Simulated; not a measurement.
Level of theory: DFT PBE, scalar-relativistic, plane waves, PAW. All cells share a 420 eV cutoff and Γ-centred k meshes spaced about 0.3 Å⁻¹ or finer (0.25 for metals, 2π included). No spin polarisation in the final relaxations.

Temperature and zero-point effects are left out. All come from trial cells, and lower structures may exist.

Question: Order these relaxed structures of SnGeTe3 by energy, lowest first, with the energy over the lowest of them.
A. Space group R-3 (No. 148), trigonal, a = 7.235 Å, c = 22.164 Å. Sn is surrounded by 6 Te at 3.12 Å; around Ge lie 1 Ge at 2.47 Å and 3 Te at 2.62 Å; Te is surrounded by 1 Ge at 2.62 Å and 2 Sn at 3.12 Å.
B. Space group P3m1 (No. 156), trigonal, a = 4.191 Å, c = 10.096 Å. Sn has 6 Te at 2.98–3.07 Å; around Ge lie 3 Te at 2.84 Å and 3 Te at 3.15 Å; Te on its first site has 3 Sn at 2.98 Å; Te on its second site has 3 Sn at 3.07 Å and 3 Ge at 3.15 Å; 1 more site not described.
C. Space group R3c (No. 161), trigonal, a = 7.449 Å, c = 20.472 Å. Sn has 6 Te at 2.99–3.08 Å; Ge has 6 Te at 2.90–3.00 Å; Te has 2 Ge at 2.90–3.00 Å and 2 Sn at 2.99–3.08 Å.

Answer: A (0 meV/atom), B (27 meV/atom), C (116 meV/atom). Forms: A R-3; B P3m1; C Sn and Ge ordered on corundum sites, R3c. Counting Te atoms around Ge and Sn (those within 1.25 times the shortest such distance or 1.15 times the sum of covalent radii; a plus sign parts nearer from farther groups): A has Sn 6, Ge 3; B has Sn 6, Ge 3+3; C has Sn 6, Ge 6. A holds Ge–Ge pairs (shortest 2.47 Å) (bonds between like non-metal atoms; other contacts aren't counted).

Weakly bound directions are ill-defined at this level, which has no dispersion term (R-3, P3m1), and this can change margins and order among such cells. These runs have no spin–orbit coupling, which can matter for Te. Cells relaxed within their symmetry can be saddle points. Some candidate types were left out of the draw beforehand, so a known form may be missing.

Time and hardware: 6 of the runs behind this (PBE cell relaxation; inputs of 5 to 10 atoms) took 72 s to 17 min of wall time each (median 6.3 min), on one thread of Intel Xeon at 2.5 GHz (Skylake/Cascade Lake). Launch command: `dft run input.yaml --threads 1 --pin off --max-ram 2560MiB --backend cpu --events-out ev --progress --plain --runs-dir out`. The hosts were shared with other jobs. The program was a development build.
